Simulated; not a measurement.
Ag₂IBr as one 4-atom ordering (R-3m) on the rocksalt lattice, relaxed with r2SCAN in a plane-wave code. The symmetry is R-3m (No. 166, trigonal); a = 4.234 Å, c = 20.461 Å in the conventional setting, 26.47 Å³ an atom. Around Br lie 6 Ag at 2.94 Å; around I lie 6 Ag at 3.02 Å; around Ag lie 3 Br at 2.94 Å and 3 I at 3.02 Å.

The axes x, y and z are those of this cell:
```xyz
4
Lattice="2.1170 1.2222 6.8205 -2.1170 1.2222 6.8205 0.0000 -2.4445 6.8205" Properties=species:S:1:pos:R:3 pbc="T T T"
Br    2.1170    1.2222    6.8205
I     0.0000    0.0000   10.2307
Ag    0.0000    0.0000    5.1888
Ag    0.0000    0.0000   15.2726
```

Unstrained: With PBE the gap is 0.679 eV and direct, at Γ. The r2SCAN gap is direct at Γ: 1.286 eV. Meshes: PBE 8×8×8, r2SCAN 8×8×8. Strains are changes of length per length. After each strain the atoms were relaxed again with r2SCAN within the symmetry that the strain leaves, so tilts or polar shifts that break it weren't tested; points keep the names that they have in the unstrained zone. Note: simulated data, non-magnetic, for a generated structure that need not be the stable one.

Task: Apply isotropic -0.71 % on every length. How far does the gap move, against the unstrained cell?

Result: PBE: the gap goes from 0.679 to 0.671 eV (-0.008 eV). r2SCAN: the gap goes from 1.286 to 1.282 eV (-0.004 eV). The r2SCAN energy rises by 1.6 meV an atom.

Spin-orbit coupling is left out, which matters wherever the heavy atoms make up the band edges.

Wall-clock times with 4 atoms in the input: PBE single point, 12 s on 4 threads; PBE band structure, 14 s on 2 threads; PBE relaxation, 22 s on 2 threads; r2SCAN single point (2 runs), 19 to 26 s each on 2 to 4 threads; r2SCAN relaxation, 47 s on 2 threads. They ran on Intel Xeon at 2.7 GHz (where recorded). The times give a sense of scale, and aren't a controlled comparison. Some hosts were shared, and the program was a development build.
